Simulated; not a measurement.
Input

```yaml
crystal:
  lattice:
    - [14.0, 0.0, 0.0]
    - [0.0, 14.4, 0.0]
    - [0.0, 0.0, 14.8]
  atoms:
    - { symbol: Ti, position: [0.5, 0.5, 0.5], spin: 0.01 }
  symmetry: { detect: false, time_reversal: true }
hamiltonian:
  xc: revpbe
  pseudopotentials:
    kind: paw
    paw:
      Ti: "pseudopotentials/Ti.paw"
basis:
  ecutwfc: 420
  fft_grid_basis: typed
kpoints:
  mp_grid: { grid: [1, 1, 1], shift: [0, 0, 0] }
magnetization:
  spin_polarized: true
scf:
  occupations: { method: fermi_dirac, width: 0.01 }
```

Terminal output

```
Engine: dft, aarch64-unknown-linux-gnu
Pseudopotentials: kind: paw
Pseudopotential: Ti, paw, valence charge 12, recommended cutoff 420 eV (normal) 
Functional definition: revPBE
  parameter kappa = 1.245
  parameter beta = 0.06672455060314922
  exchange = pbe_x(kappa = kappa, mu = beta*pi^2/3)
  correlation = pbe_c(beta = beta)
Crystal: 1 atoms, lattice volume = 2983.680 Å³
Basis set: ecut = 420 eV, 58327 PW (Γ)
Bands: 11, of which v1, the nominal top of the filled ones, is band 6 counted from 1 (5 counted from 0)
Symmetry: 1 space group operations
k-points: 1
Non-local potential: Ti, projectors of the file, l = 0: 3, l = 1: 2, l = 2: 3, l = 3: 1
PAW form: soft (Blöchl's): semilocal exchange-correlation on the pseudo side does not see the compensation charge
PAW frozen core: Ti, regenerated for the run's functional, and the local potential with it (the file was generated under x = pbe(κ = 0.804, μ = 0.2195149727645171), c = pbe(β = 0.06672455060314922))
PAW one-centre angular grid: Ti, 590 points (default); XC on 64 Gauss nodes
Initial density: superposition of atomic densities (neutral atoms: chi_scale 0, normalization atom)
Starting moments: Σ|m| = 0.01 μB on 1 of 1 site
Initial wavefunctions: pseudopotential atomic-orbital guess
Functional: x = revpbe(κ = 1.245, μ = 0.2195149727645171), c = pbe(β = 0.06672455060314922)
iter 1 solved again at ethr=6.87e-5 eV; its pass at ethr=3.10e-3 eV (dr2=8.24e-3 eV) is discarded
SCF iter   1: F=—  HF=-2497.639118 eV  |F-HF|=—  |Δ(HF+E_count)|=         —  Δρ=8.82e-3 (↑8.82e-3 ↓8.40e-3)  dr2=8.24e-3  dr2_m=2.03e0  M=2.067 μB ∫|m|=2.070 μB  β_m=0.30  ethr=6.87e-5  ⟨swp⟩=1.0  Hψ=194  notcnv=0
Mixer restart at iter 1: flushing history
spin=Collinear: Resta preconditioning applied to the charge; magnetization (m = ρ↑ − ρ↓) channel mixes plain (no charge-response kernel on spin).
SCF iter   2: F=—  HF=-2497.430055 eV  |F-HF|=—  |Δ(HF+E_count)|=   2.09e-1  Δρ=6.43e-3 (↑6.43e-3 ↓5.97e-3)  dr2=1.06e-2  dr2_m=1.05e0  M=2.160 μB ∫|m|=2.164 μB  β_m=0.65  ethr=6.86e-5  ⟨swp⟩=3.0  Hψ=47  notcnv=0
SCF iter   3: F=—  HF=-2497.282392 eV  |F-HF|=—  |Δ(HF+E_count)|=   1.48e-1  Δρ=2.56e-4 (↑2.56e-4 ↓1.78e-4)  dr2=7.25e-3  dr2_m=3.90e-4  M=2.393 μB ∫|m|=2.400 μB  β_m=0.82  ethr=6.86e-5  ⟨swp⟩=4.0  Hψ=63  notcnv=0
SCF iter   4: F=—  HF=-2498.136964 eV  |F-HF|=—  |Δ(HF+E_count)|=         —  Δρ=5.77e-3 (↑5.77e-3 ↓1.13e-4)  dr2=2.19e-1  dr2_m=2.28e-1  M=2.466 μB ∫|m|=2.477 μB  β_m=1.00  ethr=6.05e-5  ⟨swp⟩=4.0  Hψ=51  notcnv=0  κ⁻¹=8.2e-5(r=2)
SCF iter   5: F=—  HF=-2497.797352 eV  |F-HF|=—  |Δ(HF+E_count)|=   3.40e-1  Δρ=4.38e-4 (↑4.38e-4 ↓1.58e-4)  dr2=4.04e-3  dr2_m=1.93e-3  M=2.524 μB ∫|m|=2.536 μB  β_m=0.82  ethr=4.17e-4  ⟨swp⟩=3.0  Hψ=51  notcnv=0
...
SCF iter  30: F=-2497.932284 eV  HF=-2497.932284 eV  |F-HF|=1.31e-9  |Δ(HF+E_count)|=   1.97e-9  Δρ=2.73e-7 (↑2.73e-7 ↓1.29e-8)  dr2=5.52e-10  dr2_m=5.48e-10  M=4.000 μB ∫|m|=4.008 μB  ethr=5.20e-12  ⟨swp⟩=1.0  Hψ=61  notcnv=0
SCF 1 converged in 30 iterations: F = -2497.932284 eV  dr2 = 5.52e-10
iteration 30: the least curvature of the free energy that was read at this close is 0.002 (0.088 in the run's own bands): near zero (its residual is 0.003), and the free energy falls along no way that was tried (none was if the reading's last walks met no value under 0.05)
Following a flipped spin beside the converged state, stage 1: an SCF sets out from the point that it leads to. Its free energy F lies at F - F(close) = +3.763e-1 eV
Initial density: handed on by an earlier stage of this run
Starting moments: Σ|m| = 0.01 μB on 1 of 1 site; this step starts from the density that it was given
Initial wavefunctions: those handed on with the density
SCF iter   1: F=—  HF=-2497.901878 eV  |F-HF|=—  |Δ(HF+E_count)|=         —  Δρ=2.90e-3 (↑2.90e-3 ↓5.37e-4)  dr2=2.56e-1  dr2_m=5.06e-2  M=2.000 μB ∫|m|=2.673 μB  ethr=8.33e-6  ⟨swp⟩=5.0  Hψ=306  notcnv=0
spin=Collinear: Resta preconditioning applied to the charge; magnetization (m = ρ↑ − ρ↓) channel mixes plain (no charge-response kernel on spin).
SCF iter   2: F=—  HF=-2497.855262 eV  |F-HF|=—  |Δ(HF+E_count)|=   4.66e-2  Δρ=1.04e-3 (↑1.04e-3 ↓6.22e-4)  dr2=4.75e-2  dr2_m=4.43e-3  M=2.000 μB ∫|m|=2.491 μB  ethr=8.33e-6  ⟨swp⟩=3.5  Hψ=251  notcnv=0
SCF iter   3: F=—  HF=-2497.840449 eV  |F-HF|=—  |Δ(HF+E_count)|=   1.48e-2  Δρ=1.53e-4 (↑1.08e-4 ↓1.53e-4)  dr2=9.88e-4  dr2_m=1.59e-4  M=2.000 μB ∫|m|=2.524 μB  ethr=8.33e-6  ⟨swp⟩=4.5  Hψ=162  notcnv=0
SCF iter   4: F=—  HF=-2497.840779 eV  |F-HF|=—  |Δ(HF+E_count)|=   3.30e-4  Δρ=1.29e-5 (↑1.29e-5 ↓2.67e-6)  dr2=3.09e-6  dr2_m=1.17e-6  M=2.000 μB ∫|m|=2.511 μB  ethr=8.23e-6  ⟨swp⟩=4.0  Hψ=138  notcnv=0
SCF iter   5: F=—  HF=-2497.840786 eV  |F-HF|=—  |Δ(HF+E_count)|=   6.94e-6  Δρ=1.86e-6 (↑1.86e-6 ↓3.81e-7)  dr2=1.46e-7  dr2_m=2.31e-8  M=2.000 μB ∫|m|=2.509 μB  ethr=2.58e-8  ⟨swp⟩=2.5  Hψ=93  notcnv=0
SCF iter   6: F=-2497.840786 eV  HF=-2497.840786 eV  |F-HF|=2.06e-10  |Δ(HF+E_count)|=   1.42e-8  Δρ=9.37e-8 (↑9.37e-8 ↓9.33e-8)  dr2=6.23e-10  dr2_m=9.27e-11  M=2.000 μB ∫|m|=2.509 μB  ethr=8.33e-10  ⟨swp⟩=1.0  Hψ=53  notcnv=0
SCF iter   7: F=-2497.840786 eV  HF=-2497.840786 eV  |F-HF|=3.86e-10  |Δ(HF+E_count)|=  6.09e-11  Δρ=1.04e-7 (↑1.04e-7 ↓1.02e-7)  dr2=8.26e-10  dr2_m=9.97e-11  M=2.000 μB ∫|m|=2.509 μB  ethr=5.19e-12  ⟨swp⟩=1.0  Hψ=75  notcnv=0
SCF 2 converged in 7 iterations: F = -2497.840786 eV  dr2 = 8.26e-10
at 2 of the mixer's solves, the last at iteration 21, it left a direction of its history that read negative out of its fit and stepped the other way along it
SCF converged after 30 iterations
an eigenvalue changed by more than its tolerance at an iteration that met the thresholds in force, so the SCF went on 3 times, its first undamped step at iteration 28: the last check found none over its tolerance
Magnetization: 4.0000 μB (8.0000 up, 4.0000 down)
Absolute magnetization: 4.0052 μB (∫|ρ↑−ρ↓|, with the PAW one-centre terms)
Spin contamination: 0.0004 ħ² per cell (⟨S²⟩ above its minimum at these occupations)
Per-site moments (μB) at R_I (Å): [(3.9995494108448155, 5.775)]
Free energy (F): -2497.932284 eV
Harris-Foulkes:  -2497.932284 eV  (|F-HF|=1.31e-9)
Internal energy: -2497.932284 eV  (E = F + TS)
E sigma→0 (E₀):  -2497.932284 eV
Fermi energy:    -2.061199 eV
--- Per-component energies (eV) ---
  E_band       = -336.940882
  E_kinetic    = 273.617554
  E_local      = -2536.408377  (includes V_loc(G=0)·N_el)
  E_nonlocal   = 17.130429
  E_hartree    = 1101.957764
  E_xc         = -94.181984
  E_vxc        = -116.860438  (∫ρ·V_xc dr)
  E_paw        = -1055.837333  (= ΣΔE_a)
  E_vpaw       = -178.335727  (= ΣTr[D̂ρ^β])
  E_aug_tail   = 0.000132  (compensation charges beyond the density's cutoff)
  E_ewald      = -204.172675
  E_core_change = -0.037795  (= ΣΔE_core)
  E_smearing   = -0.000000  (= −TS)
  E_closure    = -0.000000  (closes the sum)
  Σ components = -2497.932284   (vs F -2497.932284, Δ=0.00e0)
--- Band table (eV) ---
  k-point 0 ↑: bands = ["-59.4978", "-35.8590", "-35.8590", "-35.8590", "-3.9013", "-2.4853", "-2.4853", "-2.4853", "-1.5604", "-1.5603", "-1.1568"]
  k-point 0 ↓: bands = ["-57.3788", "-33.7101", "-33.7100", "-33.7100", "-1.6481", "-0.2419", "-0.2418", "0.1862", "0.3530", "0.3538", "0.3543"]
```

Launched by

```sh
dft run input.yaml --threads 4 --pin off --max-ram 8192MiB --backend cpu --events-out ev --progress --plain --runs-dir out
```

On 4 threads of Arm Neoverse V1 (shared host) this took about 74 s of wall time and 280 s of CPU time, with 1.6 GiB at the peak.
